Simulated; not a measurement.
Relaxation: YH₃O₃

The input file (plane waves):

```yaml
crystal:
  lattice:
    - [6.35177, 0.0, 0.0]
    - [-3.175885, 5.500799, 0.0]
    - [0.0, 0.0, 3.59538]
  atoms:
    - { symbol: O, position: [0.3958, 0.3116, 0.25] }
    - { symbol: O, position: [0.0842, 0.3958, 0.75] }
    - { symbol: O, position: [0.6884, 0.0842, 0.25] }
    - { symbol: O, position: [0.6042, 0.6884, 0.75] }
    - { symbol: O, position: [0.9158, 0.6042, 0.25] }
    - { symbol: O, position: [0.3116, 0.9158, 0.75] }
    - { symbol: H, position: [0.258456, 0.143656, 0.25] }
    - { symbol: H, position: [0.1148, 0.258456, 0.75] }
    - { symbol: H, position: [0.856344, 0.1148, 0.25] }
    - { symbol: H, position: [0.741544, 0.856344, 0.75] }
    - { symbol: H, position: [0.8852, 0.741544, 0.25] }
    - { symbol: H, position: [0.143656, 0.8852, 0.75] }
    - { symbol: "Y", position: [0.33333, 0.66667, 0.25] }
    - { symbol: "Y", position: [0.66666, 0.33333, 0.75] }
  symmetry: { tolerance: 0.0003 }
kpoints:
  mp_grid: { grid: [6, 6, 6], shift: [0, 0, 0] }
magnetization:
  spin_polarized: false
scf:
  occupations: { method: fermi_dirac }
  lower_state_search: "off"
hamiltonian:
  pseudopotentials: { kind: paw }
  xc: pbe
basis:
  ecutwfc: 420
  fft_grid_basis: typed
relax:
  max_steps: 80
  cell: { p_target: 20.0 }
output:
  forces: true
  stress: true
  eigenvalues: true
  bader: true
  populations: true
  elf: true
  write_potential: true
  volumetric_format: npy
  dos:
    e_range: [-12, 8]
    de: 0.05
    projected: { site_lists: { H: [H], O: [O], "Y": ["Y"] } }
checkpoint:
  read: saved_state
```

Run with:

```bash
dft run input.yaml --threads 2 --pin off --max-ram 2560MiB --backend cpu --events-out ev --progress --plain --runs-dir out
```

Origin of the cell: a database entry, scaled a little.

The smearing width isn't typed, so it takes its default of 0.1 eV.

The saved state is a converged single point of the same cell.

Steps («new basis» is an SCF on plane waves selected anew at the same cell):

```tsv
step	ΔH (meV/atom)	max force component (eV/Å)	P (GPa)	volume (Å³)	SCF iterations	step was
1	0.0	0.758	-3.14	125.62	5	accepted
2	-109.6	0.712	17.71	108.39	7	accepted
3	-125.6	0.359	21.28	101.42	7	accepted
4	-132.4	0.131	19.34	104.07	6	accepted
5	-133.7	0.070	20.19	103.86	6	accepted
6	-133.8	0.096	19.58	103.85	5	accepted
7	-133.9	0.018	20.00	103.78	4	accepted
8	-133.9	0.002	20.02	103.75	4	accepted
9	-130.6	0.008	19.31	103.75	6	new basis
10	-130.8	0.003	19.87	103.34	5	accepted
11	-130.9	0.002	19.98	103.28	4	accepted
12	-130.7	0.002	19.95	103.28	5	new basis
13	-130.7	0.000	20.00	103.25	4	accepted
14	-130.7	0.000	20.00	103.25	4	new basis
```

Step 1, with forces in eV/Å:

```xyz
14
Lattice="6.352 0.000 0.000 -3.176 5.501 0.000 0.000 0.000 3.595" Properties=species:S:1:pos:R:3:forces:R:3 pbc="T T T" step=1
O     1.524    1.714    0.899   -0.216   -0.467    0.000
O    -0.722    2.177    2.697    0.297   -0.421    0.000
O     4.105    0.463    0.899    0.513    0.046    0.000
O     1.651    3.787    2.697    0.216    0.467    0.000
O     3.898    3.324    0.899   -0.297    0.421    0.000
O    -0.929    5.038    2.697   -0.513   -0.046    0.000
H     1.185    0.790    0.899    0.452    0.614    0.000
H    -0.092    1.422    2.697   -0.306    0.698    0.000
H     5.075    0.631    0.899   -0.758    0.084    0.000
H     1.990    4.711    2.697   -0.452   -0.614    0.000
H     3.268    4.079    0.899    0.306   -0.698    0.000
H    -1.899    4.869    2.697    0.758   -0.084    0.000
Y     0.000    3.667    0.899    0.000    0.000    0.000
Y     3.176    1.834    2.697    0.000    0.000    0.000
```

Step 2, with forces in eV/Å:

```xyz
14
Lattice="6.049 0.000 0.000 -3.025 5.239 0.000 0.000 0.000 3.420" Properties=species:S:1:pos:R:3:forces:R:3 pbc="T T T" step=2
O     1.442    1.642    0.855   -0.514   -0.526    0.000
O    -0.701    2.070    2.565    0.198   -0.708    0.000
O     3.906    0.427    0.855    0.712   -0.183    0.000
O     1.583    3.596    2.565    0.514    0.526    0.000
O     3.726    3.169    0.855   -0.198    0.708    0.000
O    -0.881    4.812    2.565   -0.712    0.183    0.000
H     1.139    0.723    0.855    0.222   -0.022    0.000
H    -0.056    1.348    2.565    0.130    0.181    0.000
H     4.854    0.625    0.855   -0.092    0.203    0.000
H     1.885    4.516    2.565   -0.222    0.022    0.000
H     3.081    3.891    0.855   -0.130   -0.181    0.000
H    -1.829    4.613    2.565    0.092   -0.203    0.000
Y     0.000    3.493    0.855    0.000    0.000    0.000
Y     3.025    1.746    2.565    0.000    0.000    0.000
```

Step 4, with forces in eV/Å:

```xyz
14
Lattice="5.887 0.000 0.000 -2.944 5.099 0.000 0.000 0.000 3.467" Properties=species:S:1:pos:R:3:forces:R:3 pbc="T T T" step=4
O     1.378    1.515    0.867   -0.125    0.045    0.000
O    -0.623    1.951    2.600   -0.101   -0.086    0.000
O     3.886    0.436    0.867    0.023   -0.131    0.000
O     1.566    3.584    2.600    0.125   -0.045    0.000
O     3.567    3.148    0.867    0.101    0.086    0.000
O    -0.943    4.663    2.600   -0.023    0.131    0.000
H     1.230    0.558    0.867   -0.076    0.033    0.000
H     0.132    1.344    2.600   -0.067   -0.050    0.000
H     4.789    0.786    0.867    0.009   -0.083    0.000
H     1.714    4.540    2.600    0.076   -0.033    0.000
H     2.812    3.754    0.867    0.067    0.050    0.000
H    -1.845    4.312    2.600   -0.009    0.083    0.000
Y     0.000    3.399    0.867    0.000    0.000    0.000
Y     2.944    1.700    2.600    0.000    0.000    0.000
```

Step 5, with forces in eV/Å:

```xyz
14
Lattice="5.900 0.000 0.000 -2.950 5.110 0.000 0.000 0.000 3.445" Properties=species:S:1:pos:R:3:forces:R:3 pbc="T T T" step=5
O     1.371    1.530    0.861   -0.070    0.018    0.000
O    -0.640    1.952    2.584   -0.050   -0.052    0.000
O     3.889    0.422    0.861    0.020   -0.069    0.000
O     1.579    3.579    2.584    0.070   -0.018    0.000
O     3.590    3.157    0.861    0.050    0.052    0.000
O    -0.939    4.688    2.584   -0.020    0.069    0.000
H     1.193    0.580    0.861    0.014   -0.036    0.000
H     0.094    1.324    2.584    0.038   -0.006    0.000
H     4.801    0.743    0.861    0.024    0.030    0.000
H     1.757    4.529    2.584   -0.014    0.036    0.000
H     2.856    3.786    0.861   -0.038    0.006    0.000
H    -1.851    4.366    2.584   -0.024   -0.030    0.000
Y     0.000    3.406    0.861    0.000    0.000    0.000
Y     2.950    1.703    2.584    0.000    0.000    0.000
```

Step 6, with forces in eV/Å:

```xyz
14
Lattice="5.901 0.000 0.000 -2.950 5.110 0.000 0.000 0.000 3.444" Properties=species:S:1:pos:R:3:forces:R:3 pbc="T T T" step=6
O     1.363    1.531    0.861   -0.003   -0.096    0.000
O    -0.644    1.946    2.583    0.082   -0.051    0.000
O     3.893    0.415    0.861    0.085    0.046    0.000
O     1.587    3.579    2.583    0.003    0.096    0.000
O     3.595    3.164    0.861   -0.082    0.051    0.000
O    -0.943    4.695    2.583   -0.085   -0.046    0.000
H     1.199    0.576    0.861    0.019    0.091    0.000
H     0.101    1.326    2.583   -0.070    0.062    0.000
H     4.803    0.750    0.861   -0.089   -0.030    0.000
H     1.752    4.534    2.583   -0.019   -0.091    0.000
H     2.850    3.784    0.861    0.070   -0.062    0.000
H    -1.852    4.360    2.583    0.089    0.030    0.000
Y     0.000    3.407    0.861    0.000    0.000    0.000
Y     2.950    1.703    2.583    0.000    0.000    0.000
```

Step 7, with forces in eV/Å:

```xyz
14
Lattice="5.899 0.000 0.000 -2.950 5.109 0.000 0.000 0.000 3.443" Properties=species:S:1:pos:R:3:forces:R:3 pbc="T T T" step=7
O     1.364    1.529    0.861    0.008    0.017    0.000
O    -0.643    1.946    2.583   -0.011    0.015    0.000
O     3.893    0.416    0.861   -0.018   -0.002    0.000
O     1.586    3.579    2.583   -0.008   -0.017    0.000
O     3.592    3.163    0.861    0.011   -0.015    0.000
O    -0.943    4.693    2.583    0.018    0.002    0.000
H     1.200    0.576    0.861   -0.003   -0.015    0.000
H     0.101    1.327    2.583    0.012   -0.010    0.000
H     4.800    0.751    0.861    0.015    0.005    0.000
H     1.750    4.532    2.583    0.003    0.015    0.000
H     2.849    3.782    0.861   -0.012    0.010    0.000
H    -1.851    4.358    2.583   -0.015   -0.005    0.000
Y     0.000    3.406    0.861    0.000    0.000    0.000
Y     2.950    1.703    2.583    0.000    0.000    0.000
```

Step 10, with forces in eV/Å:

```xyz
14
Lattice="5.886 0.000 0.000 -2.943 5.097 0.000 0.000 0.000 3.444" Properties=species:S:1:pos:R:3:forces:R:3 pbc="T T T" step=10
O     1.360    1.524    0.861    0.000   -0.003    0.000
O    -0.640    1.940    2.583    0.002   -0.002    0.000
O     3.886    0.416    0.861    0.003    0.001    0.000
O     1.583    3.573    2.583    0.000    0.003    0.000
O     3.583    3.158    0.861   -0.002    0.002    0.000
O    -0.943    4.682    2.583   -0.003   -0.001    0.000
H     1.195    0.571    0.861    0.001    0.000    0.000
H     0.103    1.320    2.583    0.001    0.001    0.000
H     4.794    0.749    0.861   -0.001    0.001    0.000
H     1.748    4.526    2.583   -0.001    0.000    0.000
H     2.840    3.777    0.861   -0.001   -0.001    0.000
H    -1.851    4.348    2.583    0.001   -0.001    0.000
Y     0.000    3.398    0.861    0.000    0.000    0.000
Y     2.943    1.699    2.583    0.000    0.000    0.000
```

Step 14, with forces in eV/Å:

```xyz
14
Lattice="5.886 0.000 0.000 -2.943 5.097 0.000 0.000 0.000 3.441" Properties=species:S:1:pos:R:3:forces:R:3 pbc="T T T" step=14
O     1.360    1.524    0.860    0.000    0.000    0.000
O    -0.640    1.939    2.581    0.000    0.000    0.000
O     3.887    0.416    0.860    0.000    0.000    0.000
O     1.583    3.574    2.581    0.000    0.000    0.000
O     3.583    3.158    0.860    0.000    0.000    0.000
O    -0.944    4.682    2.581    0.000    0.000    0.000
H     1.196    0.570    0.860    0.000    0.000    0.000
H     0.104    1.321    2.581    0.000    0.000    0.000
H     4.794    0.751    0.860    0.000    0.000    0.000
H     1.747    4.527    2.581    0.000    0.000    0.000
H     2.839    3.777    0.860    0.000    0.000    0.000
H    -1.851    4.347    2.581    0.000    0.000    0.000
Y     0.000    3.398    0.860    0.000    0.000    0.000
Y     2.943    1.699    2.581    0.000    0.000    0.000
```

* Enthalpy lowered by: 130.7 meV/atom
* Volume change: -17.81 %
* Final pressure: 20.00 GPa
* Relaxation steps listed: 14

Caveats: the relaxation held the start's symmetry, so the end may be a saddle point.

It ran for 2.6 min on 2 threads of Arm Neoverse V1 (shared host), peak memory 0.5 GiB, from a saved density.
